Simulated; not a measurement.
Molecular dynamics on a 2×2×2 supercell (16 atoms) of MgSe (zincblende), relaxed with r2SCAN. Forces come from PBE: a Langevin thermostat at fixed volume, 1700 K, steps of 3 fs. Computed, non-magnetic; the trajectory is short and the cell small, so nothing here is a converged average. The structure comes from a prototype and may be hypothetical.

```yaml
crystal:
  lattice:
    - [0.0, 5.9470829702, 5.9470829702]
    - [5.9470829702, 0.0, 5.9470829702]
    - [5.9470829702, 5.9470829702, 0.0]
  atoms:
    - { symbol: Mg, position: [0.0, 0.0, 0.0] }
    - { symbol: Se, position: [0.125, 0.125, 0.125] }
    - { symbol: Mg, position: [0.0, 0.0, 0.5] }
    - { symbol: Se, position: [0.125, 0.125, 0.625] }
    - { symbol: Mg, position: [0.0, 0.5, 0.0] }
    - { symbol: Se, position: [0.125, 0.625, 0.125] }
    - { symbol: Mg, position: [0.0, 0.5, 0.5] }
    - { symbol: Se, position: [0.125, 0.625, 0.625] }
    - { symbol: Mg, position: [0.5, 0.0, 0.0] }
    - { symbol: Se, position: [0.625, 0.125, 0.125] }
    - { symbol: Mg, position: [0.5, 0.0, 0.5] }
    - { symbol: Se, position: [0.625, 0.125, 0.625] }
    - { symbol: Mg, position: [0.5, 0.5, 0.0] }
    - { symbol: Se, position: [0.625, 0.625, 0.125] }
    - { symbol: Mg, position: [0.5, 0.5, 0.5] }
    - { symbol: Se, position: [0.625, 0.625, 0.625] }
kpoints:
  mp_grid: { grid: [2, 2, 2] }
hamiltonian:
  xc: pbe
scf:
  occupations: { method: fermi_dirac, width: 0.146 }
md:
  ensemble: nvt_langevin
  temperature: 1700
  timestep: 3.0
  n_steps: 40
  initial_velocities: maxwell_boltzmann
  seed: 7204
```

Command: `dft run input.yaml --threads 4 --pin off --max-ram 3686MiB --backend cpu --events-out ev --progress --plain --runs-dir out`. It took 6.8 min on 4 threads of Arm Neoverse N1, with other jobs on the host, load about 1.0 per core; peak host memory 1.6 GiB.

Task: How do temperature and energy develop?

Result: The temperature starts at 1594 K, is lowest at step 11 (824 K, 33 fs) and ends at 1596 K. The atoms start on their lattice sites with kinetic energy alone, so much of it first passes into potential energy. By the last step the atoms have moved 0.42 Å in the root mean square, the drift of the whole cell taken out, 0.81 Å at most.
```csv
step,t (fs),T (K),free energy F from step 0 (meV/atom),kinetic energy (meV/atom),largest force (eV/Å)
0,0,1594,0.0,206.0,0.00
1,3,1703,3.5,220.1,0.36
2,6,1753,14.1,226.6,0.74
3,9,1638,30.5,211.8,1.11
4,12,1470,50.1,190.1,1.44
5,15,1397,72.5,180.6,1.78
6,18,1156,95.3,149.4,2.12
7,21,1053,115.8,136.1,2.38
8,24,846,133.8,109.4,2.61
9,27,892,146.6,115.3,2.75
10,30,890,155.8,115.1,2.76
11,33,824,162.3,106.5,2.76
12,36,933,162.5,120.6,2.65
13,39,925,157.7,119.6,2.57
14,42,1008,149.2,130.3,2.59
15,45,1021,139.3,131.9,2.53
16,48,1037,131.3,134.1,2.42
17,51,1119,124.7,144.6,2.20
18,54,1210,120.0,156.4,2.26
19,57,1385,116.3,179.0,2.46
20,60,1348,115.2,174.2,2.57
21,63,1591,117.4,205.7,2.59
22,66,1564,120.8,202.1,2.46
23,69,1550,124.6,200.3,2.21
24,72,1727,128.8,223.2,1.89
25,75,1582,134.0,204.5,1.99
26,78,1287,141.6,166.3,2.04
27,81,1364,149.9,176.4,2.05
28,84,1389,159.3,179.6,2.03
29,87,1278,171.0,165.1,2.23
30,90,1295,183.7,167.4,2.38
31,93,1167,196.6,150.9,2.46
32,96,1189,205.9,153.7,2.42
33,99,1177,209.3,152.2,2.45
34,102,1111,207.4,143.6,2.41
35,105,1271,202.2,164.3,2.33
36,108,1366,195.9,176.6,2.17
37,111,1451,189.5,187.6,2.14
38,114,1439,184.3,186.0,2.08
39,117,1480,183.1,191.3,2.45
40,120,1596,187.1,206.3,2.87
```

Positions (Å) and forces (eV/Å) at step 40:
```
Mg   0.119   0.472   0.080    -0.727  -1.075  -0.079
Se   1.380   1.536   1.774     1.570   0.594   0.303
Mg   3.077   3.102   0.289     0.053  -0.613  -0.404
Se   4.625   4.648   1.528    -0.519   0.516   0.122
Mg   3.108  -0.061   2.821    -0.604   0.194   0.963
Se   4.582   1.423   4.356    -0.829   1.171  -0.641
Mg   6.184   3.297   2.931    -1.218  -1.774  -1.364
Se   7.350   4.247   4.619     1.708   1.400   1.832
Mg  -0.019   2.738   3.497     0.573   1.181  -0.860
Se   1.193   4.833   4.345     1.013  -0.834   0.483
Mg   2.899   6.231   3.122     0.939  -0.119  -0.208
Se   4.767   7.142   4.740    -1.799  -0.914   1.511
Mg   3.178   3.367   5.343    -0.167  -0.406   0.813
Se   4.511   4.155   7.755    -0.988  -0.943  -0.617
Mg   6.063   5.565   6.628     0.618   0.730  -1.282
Se   7.425   7.450   7.485     0.376   0.893  -0.571
```
